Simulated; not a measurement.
Input

```yaml
crystal:
  lattice:
    - [3.6395052102, 0.0, 0.0]
    - [-1.8197526051, 3.1519039692, 0.0]
    - [0.0, 0.0, 5.9110370954]
  atoms:
    - { symbol: Gd, position: [0.3333333333, 0.6666666667, 0.25], spin: 7.588 }
    - { symbol: Gd, position: [0.6666666667, 0.3333333333, 0.75], spin: 7.588 }
hamiltonian:
  xc: r2scan
  pseudopotentials:
    kind: paw
    paw:
      Gd: "pseudopotentials/Gd.paw"
basis:
  ecutwfc: 500
  fft_grid_basis: typed
kpoints:
  mp_grid: { grid: [10, 10, 6], shift: [0, 0, 0] }
magnetization:
  spin_polarized: true
scf:
  occupations: { method: fermi_dirac, width: 0.1 }
  lower_state_search: "off"
output:
  stress: true
```

and its output:

```
Engine: dft, aarch64-unknown-linux-gnu
Pseudopotentials: kind: paw
Pseudopotential: Gd, paw, valence charge 18, recommended cutoff 500 eV (meta_gga) 
Functional definition: r2SCAN
  parameter k0 = 0.174
  parameter k1 = 0.065
  parameter a1 = 4.9479
  exchange = r2scan_x(k0 = k0, k1 = k1, a1 = a1)
  correlation = r2scan_c
Crystal: 2 atoms, lattice volume = 67.808 Å³
Basis set: ecut = 500 eV, 1761 PW (Γ), exchange–correlation on 108×108×180 points (64 copies of the dense FFT grid, shifted against one another)
Bands: 31, of which v1, the nominal top of the filled ones, is band 18 counted from 1 (17 counted from 0)
Symmetry: 24 space group operations
Space group: P63/mmc (ITA 194), of the structure as read, at distance tolerance 4.1e-5 Å
Magnetic group: BNS 194.263 (UNI 1493), of the structure as read, at distance tolerance 4.1e-5 Å
k-points: 56 of 600
Non-local potential: Gd, projectors of the file, l = 0: 3, l = 1: 2, l = 2: 2, l = 3: 3
PAW form: soft (Blöchl's): semilocal exchange-correlation on the pseudo side does not see the compensation charge
PAW frozen core: Gd, regenerated for the run's functional (the file was generated under x = pbe(κ = 0.804, μ = 0.2195149727645171), c = pbe(β = 0.06672455060314922))
PAW one-centre angular grid: Gd, 2702 points (default); XC on 224 Gauss nodes
Initial density: superposition of atomic densities (chi_scale 0.1, normalization cell)
Starting moments: Σ|m| = 15.176 μB on 2 of 2 sites
Initial wavefunctions: pseudopotential atomic-orbital guess
Functional: x = r2scan, c = r2scan; τ floored in thin density (d = 2e-4 eV/Å³)
SCF iter   1: F=-18689.404652 eV  HF=-18683.469812 eV  |F-HF|=5.93e0  |Δ(HF+E_count)|=         —  Δρ=2.79e-1 (↑2.13e-1 ↓2.79e-1)  dr2=2.57e0  dr2_τ=7.73e-1  dr2_m=3.75e1  M=16.756 μB ∫|m|=16.756 μB  β_m=1.00  ethr=3.10e-3  ⟨swp⟩=4.7  Hψ=12204  notcnv=0
spin=Collinear: Kerker preconditioning applied to the charge; magnetization (m = ρ↑ − ρ↓) channel mixes plain (no charge-response kernel on spin).
SCF iter   2: F=-18691.109654 eV  HF=-18673.470665 eV  |F-HF|=1.76e1  |Δ(HF+E_count)|=    1.00e1  Δρ=4.14e-2 (↑1.56e-2 ↓4.14e-2)  dr2=7.96e-1  dr2_τ=1.14e-1  dr2_m=4.33e-1  M=16.081 μB ∫|m|=16.081 μB  β_m=0.30  ethr=3.10e-3  ⟨swp⟩=3.1  Hψ=10070  notcnv=0  defer=37  κ⁻¹=1.0e0(r=1)
SCF iter   3: F=-18691.830188 eV  HF=-18681.882265 eV  |F-HF|=9.95e0  |Δ(HF+E_count)|=    8.41e0  Δρ=2.40e-2 (↑1.67e-2 ↓2.40e-2)  dr2=1.47e-1  dr2_τ=8.86e-3  dr2_m=2.37e-1  M=16.037 μB ∫|m|=16.037 μB  β_m=0.30  ethr=2.21e-3  ⟨swp⟩=2.5  Hψ=7918  notcnv=0  defer=37  κ⁻¹=2.0e-2(r=2)
SCF iter   4: F=-18692.143596 eV  HF=-18687.101948 eV  |F-HF|=5.04e0  |Δ(HF+E_count)|=    5.22e0  Δρ=1.76e-2 (↑1.52e-2 ↓1.76e-2)  dr2=3.61e-2  dr2_τ=5.15e-3  dr2_m=1.60e-1  M=16.022 μB ∫|m|=16.022 μB  β_m=1.00  ethr=4.08e-4  ⟨swp⟩=2.5  Hψ=7890  notcnv=0  defer=37  κ⁻¹=3.1e-3(r=3)
...
SCF iter  13: F=-18692.496207 eV  HF=-18692.496053 eV  |F-HF|=1.54e-4  |Δ(HF+E_count)|=   1.84e-3  Δρ=1.30e-4 (↑1.30e-4 ↓9.34e-5)  dr2=2.18e-5  dr2_τ=3.00e-7  dr2_m=7.00e-7  M=15.866 μB ∫|m|=15.944 μB  β_m=1.20  ethr=8.10e-8  ⟨swp⟩=2.1  Hψ=5640  notcnv=0  defer=27  κ⁻¹=2.8e-4(r=7)
SCF iter  14: F=-18692.496216 eV  HF=-18692.496200 eV  |F-HF|=1.58e-5  |Δ(HF+E_count)|=   1.47e-4  Δρ=5.79e-5 (↑5.51e-5 ↓5.79e-5)  dr2=6.52e-6  dr2_τ=3.78e-8  dr2_m=6.78e-8  M=15.867 μB ∫|m|=15.945 μB  β_m=1.20  ethr=6.06e-8  ⟨swp⟩=2.0  Hψ=5585  notcnv=0  defer=26  κ⁻¹=1.2e-4(r=8)
SCF iter  15: F=-18692.496216 eV  HF=-18692.496178 eV  |F-HF|=3.83e-5  |Δ(HF+E_count)|=   2.24e-5  Δρ=2.99e-5 (↑2.61e-5 ↓2.99e-5)  dr2=2.17e-6  dr2_τ=5.35e-8  dr2_m=1.09e-7  M=15.867 μB ∫|m|=15.945 μB  β_m=1.20  ethr=1.81e-8  ⟨swp⟩=2.0  Hψ=5498  notcnv=0  defer=26  κ⁻¹=9.2e-5(r=8)
SCF iter  16: F=-18692.496219 eV  HF=-18692.496216 eV  |F-HF|=2.77e-6  |Δ(HF+E_count)|=   3.82e-5  Δρ=1.25e-5 (↑1.25e-5 ↓1.16e-5)  dr2=2.89e-7  dr2_τ=4.53e-9  dr2_m=1.73e-8  M=15.867 μB ∫|m|=15.945 μB  β_m=1.20  ethr=6.03e-9  ⟨swp⟩=2.0  Hψ=5550  notcnv=0  defer=26  κ⁻¹=7.3e-5(r=8)
SCF iter  17: F=-18692.496219 eV  HF=-18692.496217 eV  |F-HF|=1.80e-6  |Δ(HF+E_count)|=   1.01e-6  Δρ=5.56e-6 (↑4.71e-6 ↓5.56e-6)  dr2=2.36e-8  dr2_τ=4.24e-9  dr2_m=1.18e-8  M=15.867 μB ∫|m|=15.945 μB  β_m=1.20  ethr=2.78e-10  ⟨swp⟩=5.1  Hψ=11136  notcnv=0  κ⁻¹=4.5e-5(r=8)
SCF iter  18: F=-18692.496219 eV  HF=-18692.496219 eV  |F-HF|=6.03e-7  |Δ(HF+E_count)|=   1.36e-6  Δρ=4.24e-6 (↑3.44e-6 ↓4.24e-6)  dr2=1.06e-8  dr2_τ=2.80e-9  dr2_m=6.20e-9  M=15.867 μB ∫|m|=15.945 μB  β_m=1.20  ethr=6.56e-11  ⟨swp⟩=4.1  Hψ=9240  notcnv=0  κ⁻¹=3.4e-6(r=8)
SCF iter  19: F=-18692.496219 eV  HF=-18692.496219 eV  |F-HF|=1.71e-7  |Δ(HF+E_count)|=   6.24e-7  Δρ=1.89e-6 (↑1.43e-6 ↓1.89e-6)  dr2=2.93e-9  dr2_τ=5.28e-10  dr2_m=7.01e-10  M=15.867 μB ∫|m|=15.945 μB  β_m=1.20  ethr=2.94e-11  ⟨swp⟩=4.8  Hψ=10042  notcnv=0  κ⁻¹=4.4e-6(r=8)
SCF iter  20: F=-18692.496219 eV  HF=-18692.496219 eV  |F-HF|=1.09e-7  |Δ(HF+E_count)|=   8.79e-8  Δρ=1.03e-6 (↑7.06e-7 ↓1.03e-6)  dr2=1.16e-9  dr2_τ=1.24e-10  dr2_m=2.40e-10  M=15.867 μB ∫|m|=15.945 μB  β_m=1.20  ethr=8.15e-12  ⟨swp⟩=4.0  Hψ=9088  notcnv=0  κ⁻¹=2.2e-5(r=8)
SCF iter  21: F=-18692.496219 eV  HF=-18692.496219 eV  |F-HF|=6.10e-8  |Δ(HF+E_count)|=   5.24e-8  Δρ=6.70e-7 (↑4.37e-7 ↓6.70e-7)  dr2=5.27e-10  dr2_τ=5.07e-11  dr2_m=8.94e-11  M=15.867 μB ∫|m|=15.945 μB  ethr=3.22e-12  ⟨swp⟩=3.0  Hψ=7828  notcnv=0
SCF 1 converged in 21 iterations: F = -18692.496219 eV  dr2 = 5.27e-10
this state was not tested for a lower state beside it, because the mixer in use, unlike msr1, does not test its closes by its own steps (another_mixer; see scf.mixing.algorithm and scf.lower_state_search)
SCF converged after 21 iterations
Magnetization: 15.8671 μB (25.9336 up, 10.0664 down)
Absolute magnetization: 15.9453 μB (∫|ρ↑−ρ↓|, with the PAW one-centre terms)
Spin contamination: 0.0785 ħ² per cell (⟨S²⟩ above its minimum at these occupations)
Per-site moments (μB) at R_I (Å): [(7.5871434343060775, 1.4958698463982603), (7.587143434306077, 1.4958698463982603)]
Free energy (F): -18692.496219 eV
Harris-Foulkes:  -18692.496219 eV  (|F-HF|=6.10e-8)
Internal energy: -18692.450163 eV  (E = F + TS)
E sigma→0 (E₀):  -18692.473191 eV
Entropy (-TS):   -0.046057 eV (-23.028 meV/atom)
Fermi energy:    12.064915 eV
--- Per-component energies (eV) ---
  E_band       = -108.295042
  E_kinetic    = 805.883452
  E_local      = -4276.842915  (includes V_loc(G=0)·N_el)
  E_nonlocal   = 567.726242
  E_hartree    = 1759.438092
  E_xc         = -450.912073
  E_vxc        = -565.576653  (∫ρ·V_xc dr)
  E_paw        = -12935.163451  (= ΣΔE_a)
  E_vpaw       = -189.003282  (= ΣTr[D̂ρ^β])
  E_aug_tail   = 0.000000  (compensation charges beyond the density's cutoff)
  E_vtau       = 30.641876  (kinetic-family band-sum trace: ∫τ·v_τ [+ j·A + Jᵃ·Aᵃ] dr)
  E_ewald      = -4163.258160
  E_core_change = 0.678650  (= ΣΔE_core)
  E_smearing   = -0.046057  (= −TS)
  E_closure    = 0.000000  (closes the sum)
  Σ components = -18692.496219   (vs F -18692.496219, Δ=0.00e0)
--- Stress (GPa, compression-positive) ---
        0.039937       0.000000      -0.000000
       -0.000000       0.039937      -0.000000
       -0.000000      -0.000000      -0.028957
  P = ⅓ Tr σ = 0.0170 GPa (0.170 kbar)
```

Launched by

```sh
dft run input.yaml --threads 2 --pin off --max-ram 5120MiB --backend cpu --events-out ev --progress --plain --runs-dir out
```

On 2 threads of Arm Neoverse V2 (shared host) this took about 30 s of wall time and 56 s of CPU time, with 0.62 GiB at the peak.

With an open f shell the SCF can settle in more than one state.
